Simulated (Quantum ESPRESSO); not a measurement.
# Grüneisen parameters and expansion of TePb (Fm-3m), part 2 of 9

Wanted: mode Grüneisen parameters of TePb and a free-energy fit over volumes.

Quantum ESPRESSO 7.5; DFT PBE+D3(BJ), scalar-relativistic, plane waves, GBRV ultrasoft pseudopotentials.

So far. Step 2 (Probe on a coarse mesh): The start is under 0.035 GPa at this level and looks like an insulator or semiconductor on this mesh.

## Step 3: Relaxation

The vibrations must be taken about the equilibrium of this functional, not about the starting cell, so the structure is relaxed.

File relax.in:

```
&control
   calculation = 'vc-relax'
   prefix = 'x'
   outdir = './tmp'
   pseudo_dir = './pseudo'
   tprnfor = .true.
   tstress = .true.
   forc_conv_thr = 2.0d-05
   etot_conv_thr = 1.0d-07
   nstep = 40
/
&system
   ibrav = 0
   nat = 2
   ntyp = 2
   ecutwfc = 40.0
   ecutrho = 240.0
   occupations = 'fixed'
   nbnd = 12
   vdw_corr = 'grimme-d3'
   dftd3_version = 4
   dftd3_threebody = .false.
/
&electrons
   conv_thr = 1.0d-11
   mixing_beta = 0.7
   electron_maxstep = 100
/
&ions
/
&cell
   press_conv_thr = 0.1
/
ATOMIC_SPECIES
 Te    127.6000  Te.upf
 Pb    207.2000  Pb.upf
CELL_PARAMETERS angstrom
     0.000000000    3.231000000    3.231000000
     3.231000000    0.000000000    3.231000000
     3.231000000    3.231000000    0.000000000
ATOMIC_POSITIONS crystal
 Te     0.500000000   0.500000000   0.500000000
 Pb     0.000000000   0.000000000   0.000000000
K_POINTS automatic
 8 8 8 0 0 0
```

Run with:

```console
$ OMP_NUM_THREADS=1 mpirun -n 8 pw.x -nk 8 -in relax.in > relax.out
```

Log:

```text
[banner, memory and clock lines left out]
Program PWSCF v.7.5

     Message from routine setup:
     using ibrav=0 with symmetry is DISCOURAGED, use correct ibrav instead

     G-vector sticks info

     bravais-lattice index     =            0
     lattice parameter (alat)  =       8.6348  a.u.
     unit-cell volume          =     455.2369 (a.u.)^3
     number of atoms/cell      =            2
     number of atomic types    =            2
     number of electrons       =        20.00
     number of Kohn-Sham states=           12
     kinetic-energy cutoff     =      40.0000  Ry
     charge density cutoff     =     240.0000  Ry
     scf convergence threshold =      1.0E-11
     mixing beta               =       0.7000
     number of iterations used =            8  plain     mixing
     energy convergence thresh.=      1.0E-07
     force convergence thresh. =      2.0E-05
     press convergence thresh. =      1.0E-01
     Exchange-correlation= SLA  PW   PBE  PBE
                           (   1   4   3   4   0   0   0)
     nstep                     =           40

     celldm(1)=   8.634771  celldm(2)=   0.000000  celldm(3)=   0.000000
     celldm(4)=   0.000000  celldm(5)=   0.000000  celldm(6)=   0.000000

     crystal axes: (cart. coord. in units of alat)
               a(1) = (   0.000000   0.707107   0.707107 )
               a(2) = (   0.707107   0.000000   0.707107 )
               a(3) = (   0.707107   0.707107   0.000000 )

     reciprocal axes: (cart. coord. in units 2 pi/alat)
               b(1) = ( -0.707107  0.707107  0.707107 )
               b(2) = (  0.707107 -0.707107  0.707107 )
               b(3) = (  0.707107  0.707107 -0.707107 )

     PseudoPot. # 1 for Te read from file:
     ./pseudo/Te.upf
     Pseudo is Ultrasoft + core correction, Zval =  6.0
     Using radial grid of  891 points,  5 beta functions with:
                l(1) =   0
                l(2) =   0
                l(3) =   1
                l(4) =   1
                l(5) =   2
     Q(r) pseudized with  6 coefficients,  rinner =    1.800   1.800   1.800
                                                       1.800   1.800

     PseudoPot. # 2 for Pb read from file:
     ./pseudo/Pb.upf
     Pseudo is Ultrasoft + core correction, Zval = 14.0
     Using radial grid of  899 points,  6 beta functions with:
                l(1) =   0
                l(2) =   0
                l(3) =   1
                l(4) =   1
                l(5) =   2
                l(6) =   2
     Q(r) pseudized with  6 coefficients,  rinner =    1.000   1.000   1.000
                                                       1.000   1.000

     atomic species   valence    mass     pseudopotential
     Te                6.00   127.60000     Te( 1.00)
     Pb               14.00   207.20000     Pb( 1.00)

     48 Sym. Ops., with inversion, found

   Cartesian axes

     site n.     atom                  positions (alat units)
         1        Te     tau(   1) = (   0.7071068   0.7071068   0.7071068  )
         2        Pb     tau(   2) = (   0.0000000   0.0000000   0.0000000  )

     DFT-D3 Dispersion Correction (no 3-body):
       Reference C6 values for interpolation:

         atom   Coordination number   C6
         Te         0.000           851.07
         Te         0.981           850.20
         Te         1.964           837.16
         Pb         0.000          1477.63
         Pb         0.938          1266.00
         Pb         1.936          1088.91
         Pb         2.908          1048.37
         Pb         3.910           910.57

       Values used:

         atom   Coordination number  R0_AB[au]  C6      C8
         Te         4.174            3.676    837.16  84978.05
         Pb         4.294            4.041    910.68 144175.27

         Molecular C6 ( Ry / a.u.^6 ) =      3493.48

     number of k points=    29
                       cart. coord. in units 2pi/alat
        k(    1) = (   0.0000000   0.0000000   0.0000000), wk =   0.0039062
        k(    2) = (   0.0883883   0.0883883  -0.0883883), wk =   0.0312500
        k(    3) = (   0.1767767   0.1767767  -0.1767767), wk =   0.0312500
        k(    4) = (   0.2651650   0.2651650  -0.2651650), wk =   0.0312500
        k(    5) = (  -0.3535534  -0.3535534   0.3535534), wk =   0.0156250
        k(    6) = (   0.1767767   0.0000000   0.0000000), wk =   0.0234375
        k(    7) = (   0.2651650   0.0883883  -0.0883883), wk =   0.0937500
        k(    8) = (   0.3535534   0.1767767  -0.1767767), wk =   0.0937500
        k(    9) = (  -0.2651650  -0.4419417   0.4419417), wk =   0.0937500
        k(   10) = (  -0.1767767  -0.3535534   0.3535534), wk =   0.0937500
        k(   11) = (  -0.0883883  -0.2651650   0.2651650), wk =   0.0937500
        k(   12) = (   0.0000000  -0.1767767   0.1767767), wk =   0.0468750
        k(   13) = (   0.3535534   0.0000000   0.0000000), wk =   0.0234375
        k(   14) = (   0.4419417   0.0883883  -0.0883883), wk =   0.0937500
        k(   15) = (  -0.1767767  -0.5303301   0.5303301), wk =   0.0937500
        k(   16) = (  -0.0883883  -0.4419417   0.4419417), wk =   0.0937500
[...]
Dense  grid:    28571 G-vectors     FFT dimensions: (  45,  45,  45)

     Smooth grid:    15593 G-vectors     FFT dimensions: (  36,  36,  36)

     Check: negative core charge=   -0.000002

     Initial potential from superposition of free atoms

     starting charge      19.9974, renormalised to      20.0000

     negative rho (up, down):  1.625E-02 0.000E+00
     Starting wfcs are   13 randomized atomic wfcs

     per-process dynamical memory:    33.4 Mb

     Self-consistent Calculation

     iteration #  1     ecut=    40.00 Ry     beta= 0.70
     Davidson diagonalization with overlap
     ethr =  1.00E-02,  avg # of iterations =  2.2

     Threshold (ethr) on eigenvalues was too large:
     Diagonalizing with lowered threshold

     Davidson diagonalization with overlap
     ethr =  1.78E-04,  avg # of iterations =  2.6

     negative rho (up, down):  1.554E-02 0.000E+00

     total energy              =    -190.76130691 Ry
     estimated scf accuracy    <       0.03453808 Ry

     iteration #  2     ecut=    40.00 Ry     beta= 0.70
     Davidson diagonalization with overlap
     ethr =  1.73E-04,  avg # of iterations =  2.6

     negative rho (up, down):  1.588E-02 0.000E+00

     total energy              =    -190.77090505 Ry
     estimated scf accuracy    <       0.01466897 Ry

     iteration #  3     ecut=    40.00 Ry     beta= 0.70
     Davidson diagonalization with overlap
     ethr =  7.33E-05,  avg # of iterations =  2.2

[...]
Te         4.173            3.676    837.16  84978.05
         Pb         4.293            4.041    910.68 144175.45

         Molecular C6 ( Ry / a.u.^6 ) =      3493.48

     number of k points=    29
                       cart. coord. in units 2pi/alat
[...]
k(   22) = (   0.3535351   0.1767676  -0.0000000), wk =   0.0937500
        k(   23) = (  -0.2651513  -0.4419189   0.6186864), wk =   0.1875000
        k(   24) = (  -0.1767676  -0.3535351   0.5303027), wk =   0.0937500
        k(   25) = (  -0.1767676  -0.5303027   0.7070702), wk =   0.0937500
        k(   26) = (  -0.0883838  -0.4419189   0.6186864), wk =   0.1875000
        k(   27) = (   0.0000000  -0.3535351   0.5303027), wk =   0.0937500
        k(   28) = (  -0.7070702   0.1767676  -0.0000000), wk =   0.0468750
        k(   29) = (  -0.7070702   0.3535351   0.0000000), wk =   0.0234375

     Dense  grid:    28571 G-vectors     FFT dimensions: (  45,  45,  45)

     Smooth grid:    15593 G-vectors     FFT dimensions: (  36,  36,  36)

     Check: negative core charge=   -0.000002

     Initial potential from superposition of free atoms

     starting charge      19.9974, renormalised to      20.0000

[...]
Starting wfcs are   13 randomized atomic wfcs

     per-process dynamical memory:    43.9 Mb

     Self-consistent Calculation

[...]
c_bands:  1 eigenvalues not converged
[...]
total energy              =    -190.77418398 Ry
[...]
iteration #  6     ecut=    40.00 Ry     beta= 0.70
     Davidson diagonalization with overlap
     ethr =  1.30E-08,  avg # of iterations =  7.2

[...]
total energy              =    -190.77418709 Ry
     estimated scf accuracy    <       0.00000016 Ry

     iteration #  7     ecut=    40.00 Ry     beta= 0.70
     Davidson diagonalization with overlap
     ethr =  8.13E-10,  avg # of iterations =  7.6

[...]
total energy              =    -190.77418727 Ry
     estimated scf accuracy    <       0.00000004 Ry

     iteration #  8     ecut=    40.00 Ry     beta= 0.70
     Davidson diagonalization with overlap
     ethr =  1.76E-10,  avg # of iterations =  5.1

     negative rho (up, down):  1.601E-02 0.000E+00

     total energy              =    -190.77418729 Ry
     estimated scf accuracy    <          4.5E-09 Ry

     iteration #  9     ecut=    40.00 Ry     beta= 0.70
     Davidson diagonalization with overlap
     ethr =  2.27E-11,  avg # of iterations =  5.4

     negative rho (up, down):  1.601E-02 0.000E+00

     total energy              =    -190.77418729 Ry
     estimated scf accuracy    <          5.7E-10 Ry

     iteration # 10     ecut=    40.00 Ry     beta= 0.70
     Davidson diagonalization with overlap
     ethr =  2.83E-12,  avg # of iterations =  6.6

     negative rho (up, down):  1.601E-02 0.000E+00

     total energy              =    -190.77418729 Ry
     estimated scf accuracy    <          3.0E-11 Ry

     iteration # 11     ecut=    40.00 Ry     beta= 0.70
     Davidson diagonalization with overlap
     c_bands:  1 eigenvalues not converged
     ethr =  1.50E-13,  avg # of iterations =  8.6

     negative rho (up, down):  1.601E-02 0.000E+00

     total energy              =    -190.77418729 Ry
     estimated scf accuracy    <          2.5E-12 Ry

     iteration # 12     ecut=    40.00 Ry     beta= 0.70
     Davidson diagonalization with overlap
     ethr =  1.00E-13,  avg # of iterations =  1.3

     negative rho (up, down):  1.601E-02 0.000E+00

     total energy              =    -190.77418729 Ry
     estimated scf accuracy    <          1.2E-13 Ry

     iteration # 13     ecut=    40.00 Ry     beta= 0.70
     Davidson diagonalization with overlap
     ethr =  1.00E-13,  avg # of iterations =  1.0

     negative rho (up, down):  1.601E-02 0.000E+00

     End of self-consistent calculation

          k = 0.0000 0.0000 0.0000 (  1917 PWs)   bands (ev):

[...]
k = 0.0884 0.0884-0.0884 (  1946 PWs)   bands (ev):

[...]
k = 0.1768 0.1768-0.1768 (  1949 PWs)   bands (ev):

[...]
k = 0.2652 0.2652-0.2652 (  1943 PWs)   bands (ev):

[...]
k = 0.1768 0.0000 0.0000 (  1957 PWs)   bands (ev):

[...]
k = 0.2652 0.0884-0.0884 (  1948 PWs)   bands (ev):

[...]
k = 0.3535 0.1768-0.1768 (  1952 PWs)   bands (ev):

[...]
k = 0.3535 0.0000 0.0000 (  1964 PWs)   bands (ev):

[...]
k = 0.4419 0.0884-0.0884 (  1951 PWs)   bands (ev):

[...]
k =-0.0884-0.4419 0.4419 (  1946 PWs)   bands (ev):

[...]
k =-0.0000-0.3535 0.3535 (  1947 PWs)   bands (ev):

[...]
k = 0.5303 0.0000-0.0000 (  1964 PWs)   bands (ev):

[...]
k =-0.0884-0.6187 0.6187 (  1957 PWs)   bands (ev):

[...]
k =-0.0000-0.5303 0.5303 (  1926 PWs)   bands (ev):

[...]
k =-0.7071 0.0000 0.0000 (  1964 PWs)   bands (ev):

[...]
k = 0.3535 0.1768-0.0000 (  1944 PWs)   bands (ev):

    -9.2839  -9.2641  -9.2563  -9.2429  -9.2414  -3.7159   0.1820   5.0006
     6.0122   6.4244   9.6431  10.1902

          k =-0.2652-0.4419 0.6187 (  1945 PWs)   bands (ev):

    -9.2894  -9.2680  -9.2525  -9.2412  -9.2372  -3.2238  -0.4876   4.6562
     5.3357   6.7545   9.1712  10.5417

          k =-0.1768-0.3535 0.5303 (  1954 PWs)   bands (ev):

    -9.2912  -9.2700  -9.2488  -9.2431  -9.2350  -2.9300  -0.8591   4.6931
     4.8989   7.0039   8.7807  11.0165

          k =-0.1768-0.5303 0.7071 (  1944 PWs)   bands (ev):

    -9.3055  -9.2595  -9.2590  -9.2364  -9.2333  -3.1022  -0.1898   4.1094
     4.5168   5.7912  10.7315  11.4798

          k =-0.0884-0.4419 0.6187 (  1937 PWs)   bands (ev):

    -9.3049  -9.2634  -9.2534  -9.2407  -9.2313  -2.8086  -0.5434   3.6898
     4.3156   6.4732   9.7484  11.9633

          k = 0.0000-0.3535 0.5303 (  1930 PWs)   bands (ev):

    -9.2978  -9.2670  -9.2473  -9.2458  -9.2335  -2.8683  -0.6512   3.8699
     4.6171   7.0101   8.9959  11.5900

          k =-0.7071 0.1768-0.0000 (  1950 PWs)   bands (ev):

    -9.3162  -9.2601  -9.2571  -9.2347  -9.2292  -2.8010  -0.2046   3.1625
     4.3364   5.6152  11.1496  11.3441

          k =-0.7071 0.3535 0.0000 (  1912 PWs)   bands (ev):

    -9.3063  -9.2639  -9.2476  -9.2476  -9.2292  -2.7154  -0.5268   3.6834
     3.6834   7.1063   9.1319  12.6663

     highest occupied, lowest unoccupied level (ev):     7.4779    8.1838

!    total energy              =    -190.77418729 Ry
     estimated scf accuracy    <          3.8E-15 Ry

     The total energy is the sum of the following terms:
     one-electron contribution =     -45.94268482 Ry
     hartree contribution      =      35.15983770 Ry
     xc contribution           =     -77.83927950 Ry
     ewald contribution        =    -102.09292887 Ry
     DFT-D3 Dispersion         =      -0.05913181 Ry

     convergence has been achieved in  13 iterations

     negative rho (up, down):  1.601E-02 0.000E+00

     Forces acting on atoms (cartesian axes, Ry/au):

     atom    1 type  1   force =    -0.00000000    0.00000000    0.00000000
     atom    2 type  2   force =     0.00000000   -0.00000000   -0.00000000

     Total force =     0.000000     Total SCF correction =     0.000000

     Computing stress (Cartesian axis) and pressure

     negative rho (up, down):  1.601E-02 0.000E+00
          total   stress  (Ry/bohr**3)                   (kbar)     P=        0.08
   0.00000052  -0.00000000  -0.00000000            0.08       -0.00       -0.00
  -0.00000000   0.00000052  -0.00000000           -0.00        0.08       -0.00
  -0.00000000  -0.00000000   0.00000052           -0.00       -0.00        0.08

     XML data file, charge density, pseudopotentials, collected wavefunctions
```

Run time: 23 s. Hardware: 8 MPI ranks of Arm Neoverse N1, shared host.

Little changed from the start: no atom moved by 0.005 Å and no cell edge by 0.1 %.

This step gave:

```
pressure          : 0.008 GPa
gap on the k-mesh : 0.7059 eV
```

After the last step pw.x solved the final cell once more on a basis chosen for it, which moves the energy without moving the atoms.

[end of part 2 of 9]

[Logs are printed without paths, hosts, clocks, repeated set-up lines and the standing remarks that a program may print on its own settings, such as how far it seeks lower states.]

[Hosts, paths, dates, database ids (printed as entryN), source tags and the programs' standing remarks are cut or masked in the printed files.]

[A step with changed settings may run another functional than the one named; its input shows which.]

[Of the runs on displaced cells, only some may be shown.]
